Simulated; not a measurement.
Method: DFT PBE, scalar-relativistic, plane waves, PAW. Settings: cutoff 420 eV, Γ-centred meshes spaced at most about 0.3 Å⁻¹, and about 0.25 Å⁻¹ or finer for metals (2π included), Gaussian smearing. Collinear spin in cells that started with moments and kept them past the coarse steps, no spin elsewhere.

Each of these unrelaxed guesses is relaxed in cell and atoms within its symmetry. A guess keeps its type if space group and coordination stay and the shape of the cell changes little (axis ratios within about 15 %, angles within 6°); the volume may change.

1. Ga4TeAs

```
Ga Te As
1.0
     0.00000    3.93623    3.93623
     3.93623    0.00000    3.93623
     3.93623    3.93623    0.00000
Ga Te As
4 1 1
Direct
  0.87761 0.37413 0.37413
  0.37413 0.37413 0.37413
  0.37413 0.87761 0.37413
  0.37413 0.37413 0.87761
  0.00000 0.00000 0.00000
  0.75000 0.75000 0.75000
```

2. Ba2SrN2 (collinear spin from parallel moments)

```
Ba Sr N
1.0
     5.57607    0.00000    0.00000
    -2.78803    4.82902    0.00000
     0.00000    0.00000    5.37913
Ba Sr N
2 1 2
Cartesian
  0.0000 3.2193 2.6941
  2.7880 1.6097 2.6941
  0.0000 0.0000 2.1246
  0.0000 3.2193 0.7779
  2.7880 1.6097 0.7779
```

3. Sc2InN3 (collinear spin from parallel moments)

```
Sc In N
1.0
     5.63259    0.00000    0.00000
    -2.81630    4.87797    0.00000
     0.00000    0.00000    3.24089
Sc In N
2 1 3
Direct
  0.33333 0.66667 0.50000
  0.66667 0.33333 0.50000
  0.00000 0.00000 0.50000
  0.00000 0.50000 0.00000
  0.50000 0.00000 0.00000
  0.50000 0.50000 0.00000
```

4. Zn2SiN2

```
Zn Si N
1.0
     2.81368    0.00000    0.00000
    -1.40684    2.43672    0.00000
     0.00000    0.00000    8.05440
Zn Si N
2 1 2
Direct
  0.33333 0.66667 0.61752
  0.66667 0.33333 0.38248
  0.00000 0.00000 0.50000
  0.33333 0.66667 0.20025
  0.66667 0.33333 0.79975
```

**Question.** Which guesses survive the relaxation?

**Answer.** Guesses 1 and 3 keep their type.

```json
{"guess": "1", "kept": "yes", "start group": "F-43m", "end group": "F-43m", "V start (Å³/atom)": "20.3", "V end": "21.9", "b/a and c/a, end over start": "1.00, 1.00", "nearest neighbours start": "As 16, Ga 6, Te 16", "nearest neighbours end": "As 16, Ga 6, Te 16"}
{"guess": "2", "kept": "no", "start group": "P6mm", "end group": "P6/mmm", "V start (Å³/atom)": "29.0", "V end": "31.3", "b/a and c/a, end over start": "-", "nearest neighbours start": "Ba 1, N 1, Sr 12", "nearest neighbours end": "Ba 2, N 2, Sr 6"}
{"guess": "3", "kept": "yes", "start group": "P6/mmm", "end group": "P6/mmm", "V start (Å³/atom)": "14.8", "V end": "13.9", "b/a and c/a, end over start": "1.00, 0.91", "nearest neighbours start": "In 20, N 4, Sc 6", "nearest neighbours end": "In 20, N 4, Sc 6"}
{"guess": "4", "kept": "no", "start group": "P-3m1", "end group": "P-3m1", "V start (Å³/atom)": "11.0", "V end": "10.2", "b/a and c/a, end over start": "1.00, 0.90", "nearest neighbours start": "N 3, Si 6, Zn 3", "nearest neighbours end": "N 3, Si 6, Zn 3"}
```

Neighbours count within 15 % of an atom's shortest distance; end groups are read at 0.02 Å (0.05 Å in metals).

These runs have no spin–orbit coupling, which can matter for Te. In Ga4TeAs F-43m an odd number of electrons in the primitive cell allows no gap without spin; a larger cell or a magnetic state could open one. A magnetic state wasn't ruled out in cells without spin, among them Ga4TeAs F-43m. The magnetic state reached may not be the lowest. Cells relaxed within their symmetry can be saddle points.

Run times: 4 of the runs behind this (PBE cell relaxation; inputs of 5 to 6 atoms) took 35 s to 4.9 min of wall time each, on one thread of Arm Neoverse V1 or Arm Neoverse V2. Launch command: `dft run input.yaml --threads 1 --pin off --max-ram 2560MiB --backend cpu --events-out ev --progress --plain --runs-dir out`. The hosts were shared, so the times are rough. The program was a development build.
